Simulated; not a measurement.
The elements of this relaxed trial crystal are hidden behind letters.

```
lattice vectors (Å)
   4.4014    0.0000    0.0000
   0.0000    8.6383    0.0000
   0.0000    0.0000    8.2099
fractional positions
X 0.5000 0.3827 0.5536
X 0.5000 0.6173 0.0536
Z 0.0000 0.8908 0.3819
Z 0.0000 0.1092 0.8819
Q 0.5000 0.6246 0.3706
Q 0.5000 0.3754 0.8706
Q 0.0000 0.2426 0.5163
Q 0.5000 0.9281 0.6776
Q 0.5000 0.0719 0.1776
Q 0.0000 0.7574 0.0163
```

All numbers below come from DFT PBE, scalar-relativistic, plane waves, PAW. Cutoff 420 eV, Γ-centred 6×4×4 mesh (10-atom cell), Gaussian smearing of 0.02 eV, no spin polarisation.

```
Space group                               : Pmc2_1 (No. 26)
Conventional cell                         : a = 4.401 Å, b = 8.638 Å, c = 8.210 Å
Volume per atom                           : 31.21 Å³
Density                                   : 3.56 g/cm³
Energy over the elements                  : −1.887 eV/atom
Gap on the 6×4×4 mesh of the 10-atom cell : 4.26 eV
```

Energies are uncorrected and count from the elements' standard states at the same level.

Task: X is an s-block element of period 2, Z is an s-block element of period 5 and Q is a p-block element of period 4. Which elements are they?

Result: X = Li, Z = Sr, Q = Br, so the formula is SrLiBr3. Density times volume gives a mean mass of 3.56 × 31.21/1.6605 = 66.9 u per atom, and this set has 66.9 u. Li is surrounded by 4 Br at 2.53–2.60 Å; Sr has 8 Br at 3.18–3.29 Å; Br on its first site has 2 Li at 2.57–2.60 Å, 2 Sr at 3.18 Å and 3 Br at 3.64–3.82 Å; 2 more sites not described. Other sets within the hints have nearly the same mass, so mass alone doesn't settle it; this one was computed.

Kohn–Sham gaps at this level usually fall short of measured ones. A later test with randomly moved atoms came back to the same energy, though modes that don't fit the test's cell weren't probed.

Wall-clock times with 10 atoms in the input, where recorded: PBE single point, 3.4 s; PBE cell relaxation, 34 s. They ran on 4 threads of Arm Neoverse V1. Launch command: `dft run input.yaml --threads 4 --pin off --max-ram 8192MiB --backend cpu --events-out ev --progress --plain --runs-dir out`. The times give a sense of scale, and aren't a controlled comparison. The hosts were shared, so the times are rough. The program was a development build.
